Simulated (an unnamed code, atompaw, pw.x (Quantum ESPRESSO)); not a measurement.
**hydrogen: does the PAW (atompaw) potential hold in the solid?**

* Element: hydrogen
* Generator: atompaw 4.2.0.5
* Type: PAW
* Functional: PBEsol
* Relativity: scalar-relativistic
* Frozen core: none
* Valence charge: 1
* Reference configuration: 1s1
* Partial waves: 1s (bound): rc 1.35 bohr; 1s channel at 3.3 Ry: rc 1.35 bohr; 2p channel at 0.1 Ry: rc 1.35 bohr; 2p channel at 0.85 Ry: rc 1.35 bohr
* Local potential: troulliermartins scheme with l = 2 at 0 Ry, radius 1.10 bohr
* Core correction: none
* Augmentation charge: besselshape compensation charge, radius 1.30 bohr; PAW radius 1.35 bohr; waves and projectors: custom polynom2 7 10 vanderbiltortho

Crystal test: fcc H in pw.x 7.5, no spin, 18³ k-points, Fermi–Dirac smearing 0.01 Ry, cutoffs 40/400 Ry. The lattice is a test structure that the element need not adopt, and mesh and smearing are coarse.

pw.x input:

```
&control
  calculation='scf', prefix='x', pseudo_dir='./', outdir='./tmp', tstress=.true., disk_io='none'
/
&system
  ibrav=0, nat=1, ntyp=1, ecutwfc=40, ecutrho=400, nbnd=7,
  occupations='smearing', smearing='fd', degauss=0.01
/
&electrons
  conv_thr=1e-09, mixing_beta=0.4, electron_maxstep=70
/
ATOMIC_SPECIES
H 1.0 H.UPF
CELL_PARAMETERS angstrom
  0.00000000 1.13405855 1.13405855
  1.13405855 0.00000000 1.13405855
  1.13405855 1.13405855 0.00000000
ATOMIC_POSITIONS crystal
H 0.0000 0.0000 0.0000
K_POINTS automatic
18 18 18 0 0 0
```

```bash
pw.x < H.scf.in > H.scf.out
```

Q: How does the run end?

A: It converges; the pressure is -0.15 GPa against -0.10 GPa from all-electron LAPW.  The log shows:

```
Message from routine setup:
     using ibrav=0 with symmetry is DISCOURAGED, use correct ibrav instead
     lattice parameter (alat)  =       3.0307  a.u.
     unit-cell volume          =      19.6849 (a.u.)^3
     number of electrons       =         1.00
     number of Kohn-Sham states=            7
     kinetic-energy cutoff     =      40.0000  Ry
     charge density cutoff     =     400.0000  Ry
     scf convergence threshold =      1.0E-09
     Exchange-correlation= SLA PW PSX PSC
     number of k points=   195  Fermi-Dirac smearing, width (Ry)=  0.0100
     iteration #  1     ecut=    40.00 Ry     beta= 0.40
     total energy              =      -1.07168295 Ry
     estimated scf accuracy    <       0.00000687 Ry
     iteration #  2     ecut=    40.00 Ry     beta= 0.40
     total energy              =      -1.07166456 Ry
     estimated scf accuracy    <       0.00000254 Ry
     iteration #  3     ecut=    40.00 Ry     beta= 0.40
     the Fermi energy is     4.0447 ev
!    total energy              =      -1.07166465 Ry
     estimated scf accuracy    <          5.4E-10 Ry
     smearing contrib. (-TS)   =      -0.00044592 Ry
     The total energy is F=E-TS. E is the sum of the following terms:
     one-electron contribution =       0.64505647 Ry
     hartree contribution      =       0.01576964 Ry
     xc contribution           =      -0.66265787 Ry
     ewald contribution        =      -1.06969985 Ry
     one-center paw contrib.   =       0.00031289 Ry
     convergence has been achieved in   3 iterations
          total   stress  (Ry/bohr**3)                   (kbar)     P=       -1.55
     Message from routine punch:
     Nothing written, as per user request (disk_io='none')
```

One of the runs behind this, made with atompaw, took 0.41 s on one thread of Intel Xeon Platinum 8259CL. Command: `atompaw < H.input > H.log`. The host was shared, so the time is rough.
